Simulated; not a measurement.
# Charge transition levels of Be started on an Al site in zincblende AlN

Supercell of 64 atoms (a = 8.755 Å, b = 8.755 Å, c = 8.755 Å, α = 90.00°, β = 90.00°, γ = 90.00°), the single k point (¼, ¼, ¼) without its symmetry partners, the program with PAW and plane waves, without spin–orbit coupling. Each charge state was relaxed with PBEsol; where several starts ran, each row takes the lowest. The valence top and gap of the host come from its small cell on a dense mesh, with the band extrema sought between the mesh points, lined up by the mean potential. Energies hold the monopole and alignment terms (assumed dielectric constant 8.5) and put the Fermi level at the host's valence top.

PBEsol (host gap 3.19 eV):

```
charge  energy less that of q = 0 (eV)  moment (μB)  nearest atoms to the placed atom or the middle of the vacant sites (Å)
     0                           0.000          1.0                                          N 1.74, N 1.75, N 1.75, N 2.24
    −1                           0.368  0 (no spin)                                          N 1.83, N 1.83, N 1.83, N 1.84
```

**Question.** Where do the PBEsol transition levels lie? A level (q/q′) is [E(q′) − E(q)]/(q − q′).

**Answer.** Among the charges computed, from the valence top: (0/−1) at 0.37 eV.

Semilocal functionals tend to spread a hole or an electron that a hybrid traps.

Beryllium brings one valence electron fewer than the aluminium it replaces, so it acts as an acceptor, with its (0/−1) level low in the gap at 0.37 eV. In the neutral state one Be–N contact is stretched to 2.24 Å, too long for a normal bond, while the other three listed are short. Together with the moment of 1.0 μB, this suggests a hole held largely in a p orbital of the distant nitrogen, which weakens its bond to Be. The added electron fills that orbital and restores the bond, bringing the four listed distances to nearly the same value. This distortion stabilises the neutral state and so probably deepens the acceptor level. The computed host gap is well below the known one, as expected of a semilocal functional. For isolated Be on this site, the level points to weak thermal ionisation at room temperature rather than efficient hole doping. Whether interstitial Be, a likely donor, would compensate these acceptors remains open.

Wall-clock times, where recorded: PBEsol single point (5 runs), 0.6 to 13 s each on 7 to 8 threads, plus one NVIDIA GB300 GPU for one of the runs; PBEsol relaxation (2 runs, 64 atoms), 3.1 to 7.9 s each on one NVIDIA GB200 GPU, with 8 threads. They ran on 7 to 8 threads of Arm Neoverse V2 (where recorded), plus one NVIDIA GB200 or GB300 GPU for 3 of the runs. Each time covers all that its run computed. Some machines were shared, and the program was a development build.
